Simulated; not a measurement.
Level of theory: DFT PBE, scalar-relativistic, plane waves, PAW. All cells share a 420 eV cutoff and Γ-centred k meshes spaced at most about 0.3 Å⁻¹ (about 0.25 or finer for metals, 2π included). No spin polarisation.

Each guess is relaxed in cell and atoms at zero pressure, on a coarse mesh first where it starts far from rest and then on a converged one. The steps can't lower the symmetry of the start, but it can rise. Energies are static (0 K, no zero-point motion).

Two unrelaxed guesses for Si4IrPt:

A.

```yaml
crystal:
  lattice:
    - [4.64858, 0.00000, 0.00000]
    - [-2.32429, 4.02579, 0.00000]
    - [0.00000, 0.00000, 8.74594]
  atoms:
    - { symbol: Si, position: [0.00000, 0.00000, 0.79477] }
    - { symbol: Si, position: [0.00000, 0.00000, 0.20523] }
    - { symbol: Si, position: [0.33333, 0.66667, 0.50000] }
    - { symbol: Si, position: [0.66667, 0.33333, 0.50000] }
    - { symbol: Ir, position: [0.00000, 0.00000, 0.50000] }
    - { symbol: Pt, position: [0.00000, 0.00000, 0.00000] }
```

B.

```yaml
crystal:
  lattice:
    - [3.47485, 0.00000, 0.00000]
    - [-1.73743, 3.00931, 0.00000]
    - [0.00000, 0.00000, 7.22353]
  atoms:
    - { symbol: Si, position: [0.33333, 0.66667, 0.74327] }
    - { symbol: Si, position: [0.33333, 0.66667, 0.25673] }
    - { symbol: Si, position: [0.66667, 0.33333, 0.74327] }
    - { symbol: Si, position: [0.66667, 0.33333, 0.25673] }
    - { symbol: Ir, position: [0.00000, 0.00000, 0.00000] }
    - { symbol: Pt, position: [0.00000, 0.00000, 0.50000] }
```

Question: Do they relax into the same structure? If not, which is lower?

Answer: No. B ends lower, by 0.32 eV/atom. A: P6/mmm at 27.3 Å³/atom → P6/mmm at 25.2 Å³/atom; B: P6/mmm at 12.6 Å³/atom → P6/mmm at 14.6 Å³/atom. Counting Si atoms around Ir and Pt (those within 1.25 times the shortest such distance or 1.15 times the sum of covalent radii), the end of A has Ir 8, Pt 2 and the end of B has Ir 12, Pt 12. The end of A and the end of B both hold Si–Si nets. End of A. Conventional cell: a = 4.350 Å, c = 9.227 Å. Si on a site of symmetry 6mm has 1 Pt at 2.21 Å and 1 Ir at 2.40 Å; Ir is surrounded by 8 Si at 2.40–2.51 Å; around Pt lie 2 Si at 2.21 Å; 1 more site not described. End of B. Conventional cell: a = 4.253 Å, c = 5.603 Å. Si is surrounded by 3 Si at 2.46 Å, 1 Si at 2.67 Å, 3 Ir at 2.80 Å, 3 Pt at 2.86 Å and 1 Si at 2.93 Å; around Ir lie 12 Si at 2.80 Å and 2 Pt at 2.80 Å; Pt is surrounded by 2 Ir at 2.80 Å and 12 Si at 2.86 Å.

Ends held by symmetry can be saddle points. Neither end is the lowest form computed: that has space group Cc (No. 9) and lies 0.69 eV/atom below the better end. Even the lowest of the cells shown lies +0.34 eV/atom against the elements. These runs have no spin–orbit coupling, which can matter for Ir and Pt. Some types were kept out of the candidates beforehand, so the set may lack a known form.
